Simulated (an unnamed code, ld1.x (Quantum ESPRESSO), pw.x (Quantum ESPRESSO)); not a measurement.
pw.x on fcc Mg: one setting changed

Potential: ultrasoft, ld1.x (Quantum ESPRESSO) 7.5, LDA (PW92); core [Ne], reference 3s2 3p0; waves: 3s (bound): rcut 1.65, rcutus 2.30 bohr; 3s channel at 0.5 Ry: rcut 1.65, rcutus 2.30 bohr; 3p (bound, empty): rcut 2.40, rcutus 2.55 bohr; 3p channel at 0.25 Ry: rcut 2.40, rcutus 2.55 bohr; 3d channel at 0.35 Ry: rcut 2.15, rcutus 2.95 bohr; 3d channel at 1.4 Ry: rcut 2.15, rcutus 2.95 bohr; local part: all-electron potential smoothed inside 2.85 bohr (lloc = -1); core correction: a·sin(br)/r model core inside 1.80 bohr; augmentation: PSQ, radius 1.30 bohr.

The reference run (k-mesh 13³, cutoffs 40/360 Ry, Fermi–Dirac 0.01 Ry, mixing_beta 0.4, conv_thr 1e-9, no spin) gives -0.04 GPa at 21.873 Å³/atom, where all-electron LAPW gives -0.08 GPa. This run, with its own iteration cap, changes k-mesh points per axis to 1, a wrong or extreme entry chosen on purpose.

```
&control
  calculation='scf', prefix='x', pseudo_dir='./', outdir='./tmp', tstress=.true., disk_io='none'
/
&system
  ibrav=0, nat=1, ntyp=1, ecutwfc=40, ecutrho=360, nbnd=8,
  occupations='smearing', smearing='fd', degauss=0.01
/
&electrons
  conv_thr=1e-09, mixing_beta=0.4, electron_maxstep=70
/
ATOMIC_SPECIES
Mg 1.0 Mg.UPF
CELL_PARAMETERS angstrom
  0.00000000 2.21969235 2.21969235
  2.21969235 0.00000000 2.21969235
  2.21969235 2.21969235 0.00000000
ATOMIC_POSITIONS crystal
Mg 0.0000 0.0000 0.0000
K_POINTS automatic
1 1 1 0 0 0
```

```bash
pw.x < Mg.scf.in > Mg.scf.out
```

**Question.** How does the run end?

**Answer.** It converges in 7 iterations; the free energy moves by -8.63 eV/atom and the pressure by -39.31 GPa. The result is not a property of the crystal.

```
Message from routine setup:
     using ibrav=0 with symmetry is DISCOURAGED, use correct ibrav instead
     lattice parameter (alat)  =       5.9321  a.u.
     unit-cell volume          =     147.6063 (a.u.)^3
     number of electrons       =         2.00
     number of Kohn-Sham states=            8
     kinetic-energy cutoff     =      40.0000  Ry
     charge density cutoff     =     360.0000  Ry
     scf convergence threshold =      1.0E-09
     Exchange-correlation= PW
     number of k points=     1  Fermi-Dirac smearing, width (Ry)=  0.0100
     iteration #  1     ecut=    40.00 Ry     beta= 0.40
     total energy              =      -2.79901230 Ry
     estimated scf accuracy    <       0.00281671 Ry
     iteration #  2     ecut=    40.00 Ry     beta= 0.40
     total energy              =      -2.79877049 Ry
     estimated scf accuracy    <       0.00097374 Ry
     iteration #  3     ecut=    40.00 Ry     beta= 0.40
     total energy              =      -2.79878106 Ry
     estimated scf accuracy    <       0.00000035 Ry
     iteration #  4     ecut=    40.00 Ry     beta= 0.40
     total energy              =      -2.79878110 Ry
     estimated scf accuracy    <       0.00000011 Ry
     iteration #  5     ecut=    40.00 Ry     beta= 0.40
     total energy              =      -2.79878110 Ry
     estimated scf accuracy    <          1.3E-09 Ry
     iteration #  6     ecut=    40.00 Ry     beta= 0.40
     total energy              =      -2.79878110 Ry
     estimated scf accuracy    <          1.8E-09 Ry
     iteration #  7     ecut=    40.00 Ry     beta= 0.40
     the Fermi energy is     7.8038 ev
!    total energy              =      -2.79878110 Ry
     estimated scf accuracy    <          6.6E-14 Ry
     smearing contrib. (-TS)   =       0.00000000 Ry
     The total energy is F=E-TS. E is the sum of the following terms:
     one-electron contribution =       0.68885559 Ry
     hartree contribution      =       0.00336096 Ry
     xc contribution           =      -1.30492486 Ry
     ewald contribution        =      -2.18607279 Ry
     convergence has been achieved in   7 iterations
          total   stress  (Ry/bohr**3)                   (kbar)     P=     -393.53
     Message from routine punch:
     Nothing written, as per user request (disk_io='none')
```

The run took about 1.5 s on one core of a shared host (Neoverse-V2, 96 threads, 742 GiB, load 21).
